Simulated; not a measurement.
# What a trial cell of RbPbCl3 relaxes into

These are results of DFT PBE, scalar-relativistic, plane waves, PAW, not measurements. Cutoff 420 eV, Γ-centred k mesh, Gaussian smearing, no spin polarisation in the final step.

RbPbCl3 was placed on the tetragonal perovskite structure type (P4mm, No. 99), with Pb in place of Ba, Rb in place of Ti, Cl in place of O, at a guessed volume.

```yaml
crystal:
  lattice:
    - [5.28070, 0.00000, 0.00000]
    - [0.00000, 5.28070, 0.00000]
    - [0.00000, 0.00000, 5.34687]
  atoms:
    - { symbol: Rb, position: [0.50000, 0.50000, 0.51500] }
    - { symbol: Pb, position: [0.00000, 0.00000, 0.00000] }
    - { symbol: Cl, position: [0.50000, 0.50000, 0.97500] }
    - { symbol: Cl, position: [0.00000, 0.50000, 0.48500] }
    - { symbol: Cl, position: [0.50000, 0.00000, 0.48500] }
```

Cell and atoms relax at zero pressure; the relaxation can't lower the symmetry of the start. After a coarse first stage the cell is made exact in the group found at 0.06 Å.

The zero of energy is the elements' standard structures at the same level (Cl₂ as a molecule); no fitted shifts are applied.

Describe the relaxed structure.

It keeps P4mm (No. 99), but not the shape of the type it started on. Conventional cell: a = 4.842 Å, c = 8.204 Å. Rb is coordinated by 5 Cl at 3.11–3.20 Å; around Pb lie 4 Cl at 2.86 Å; around Cl on Wyckoff site b (1 atom of the primitive cell) lie 1 Rb at 3.11 Å, 4 Pb at 3.73 Å and 4 Cl at 3.85 Å; Cl on Wyckoff site c (2 atoms of the primitive cell) is coordinated by 2 Pb at 2.86 Å, 2 Rb at 3.20 Å and 4 Cl at 3.42 Å.

```
Rb Pb Cl
1.0
     4.84190    0.00000    0.00000
     0.00000    4.84190    0.00000
     0.00000    0.00000    8.20426
Rb Pb Cl
1 1 3
Direct
  0.50000 0.50000 0.60661
  0.00000 0.00000 0.16559
  0.50000 0.50000 0.98594
  0.00000 0.50000 0.35093
  0.50000 0.00000 0.35093
```

What are its volume, energy, density and gap?

The volume per atom is 38.5 Å³. The density is 3.4 g/cm³. The energy over the elements is -1.357 eV/atom and the gap on the 6×6×4 mesh is 2.54 eV.

The final run used a 6×6×4 mesh on its 5-atom cell and 0.02 eV smearing. Weakly bound directions are ill-defined at this level, which has no dispersion term. Spin–orbit coupling is left out. A structure relaxed within its symmetry needn't be a true minimum. The steps took of the order of 6 core-minutes in all.